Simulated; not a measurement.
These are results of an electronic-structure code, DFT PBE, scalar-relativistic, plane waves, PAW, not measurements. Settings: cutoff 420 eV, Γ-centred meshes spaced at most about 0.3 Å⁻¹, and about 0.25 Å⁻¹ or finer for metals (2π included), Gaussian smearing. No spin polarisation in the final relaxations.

These are static total energies at zero pressure. All come from trial cells, and lower structures may exist.

Problem. Which of these relaxed structures of Si is the lowest in energy?
A.

```xyz
3
Lattice="3.9053 0.0000 0.0000 -1.9526 3.3821 0.0000 0.0000 0.0000 4.1169" Properties=species:S:1:pos:R:3 pbc="T T T"
Si    0.9763    1.6910    3.4308
Si    1.9526    0.0000    2.0585
Si   -0.9763    1.6910    0.6862
```

B.

```xyz
2
Lattice="1.7697 -1.8000 0.0000 1.7697 1.8000 0.0000 0.0000 0.0000 5.0440" Properties=species:S:1:pos:R:3 pbc="T T T"
Si    1.7697    0.1971    1.2610
Si    1.7697   -0.1971    3.7830
```

C.

```xyz
4
Lattice="2.9006 -2.3583 0.0000 2.9006 2.3583 0.0000 -1.9827 0.0000 4.9010" Properties=species:S:1:pos:R:3 pbc="T T T"
Si    5.3550    0.0000    1.1023
Si   -1.5365    0.0000    3.7986
Si    0.8225    0.0000    3.2503
Si    2.9959    0.0000    1.6507
```

Solution. A. It has space group P6_222 (No. 180); the next, C, with space group C2/m (No. 12), lies 95 meV/atom higher. Counting all near atoms (those within 1.25 times the shortest such distance or 1.15 times the sum of covalent radii; a plus sign parts nearer from farther groups; a slash parts the counts of unlike sites), the lowest has Si 4 and the next has Si 5+1/7.

Cells relaxed within their symmetry can be saddle points. The part of the Crystallography Open Database at hand lists Si in space groups No. 64, 74, 164, 191, 194 and others; no cell shown has one of them. Some structure types and database cells were kept out of the candidates from the start, so a known form may be missing.

Run times: 3 of the runs behind this (PBE cell relaxation; inputs of 2 to 4 atoms) took 17 s to 2.1 min of wall time each, on one thread of Arm Neoverse V2 or Intel Xeon 6975P-C (Granite Rapids). Launch command: `dft run input.yaml --threads 1 --pin off --max-ram 2560MiB --backend cpu --events-out ev --progress --plain --runs-dir out`. The hosts were shared, and the program was a development build.
